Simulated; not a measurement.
Theory: DFT PBE, scalar-relativistic, plane waves, PAW. All cells share a 420 eV cutoff and Γ-centred k meshes spaced at most about 0.3 Å⁻¹ (about 0.25 or finer for metals, 2π included). No spin polarisation.

Energies over the elements count from the elements' standard structures at the same level, with no fitted energy shifts.

All energies are static (0 K, no zero-point motion). Only the structures computed here compete, so a lower one can exist. Weakly bound directions are ill-defined at this level, which has no dispersion term. Kohn–Sham gaps at this level usually fall short of measured ones. The reference form of Se is held partly by dispersion forces, which this level lacks.

A search for Nb₂PdSe₅ gave 4 distinct relaxed structures. Coordination counts Se atoms around Nb and Pd (those within 1.25 times the shortest such distance or 1.15 times the sum of covalent radii, 1.27 where that leaves under three; a plus sign parts nearer from farther groups; the shortest distance is added where it exceeds 1.18 times the sum of covalent radii; a slash parts the counts of unlike sites). Cells relaxed within their symmetry can be saddle points.

Q: Which structure of Nb₂PdSe₅ came out lowest?

A: The one with space group P31m (No. 157), reached from: random cell. It has a = 6.886 Å, c = 7.062 Å, 36.3 Å³/atom, a gap of 0.68 eV on the mesh. Around Nb lie 1 Se at 2.29 Å and 3 Se at 2.51 Å; Pd is surrounded by 3 Se at 2.47 Å; Se on a site of symmetry 3 has 1 Nb at 2.29 Å; around Se on a site of symmetry m lie 1 Pd at 2.47 Å and 2 Nb at 2.51 Å. Its energy over the elements is −0.348 eV/atom. It lies below the elements, which doesn't yet make it stable against other compounds or structures. An observed structure of this formula, if there is one, may be missing.

```cif
data_structure
_symmetry_space_group_name_H-M 'P31m'
_symmetry_Int_Tables_number 157
_cell_length_a 6.8862
_cell_length_b 6.8862
_cell_length_c 7.0620
_cell_angle_alpha 90.000
_cell_angle_beta 90.000
_cell_angle_gamma 120.000
_cell_volume 290.01
loop_
_atom_site_label
_atom_site_type_symbol
_atom_site_symmetry_multiplicity
_atom_site_Wyckoff_symbol
_atom_site_fract_x
_atom_site_fract_y
_atom_site_fract_z
_atom_site_occupancy
Nb1 Nb 2 b 0.33333 0.66667 0.75670 1
Pd1 Pd 1 a 0.00000 0.00000 0.78715 1
Se1 Se 2 b 0.33333 0.66667 0.43285 1
Se2 Se 3 c 0.33769 0.00000 0.90350 1
```

Q: How much higher is the Immm structure with 26.4 Å³/atom and coordination Nb 4/6, Pd 2+8 from 3.1 Å (reached from: random cell)?

A: 152 meV/atom. It has no gap on its mesh.

Q: How much higher is the I4/mmm structure with 18.3 Å³/atom and coordination Nb 8, Pd 8+4 (reached from: YAl2Pd5 type (I4/mmm))?

A: 62 meV/atom. It has no gap on its mesh.

Some types were kept out of the candidates beforehand, so the set may lack a known form.
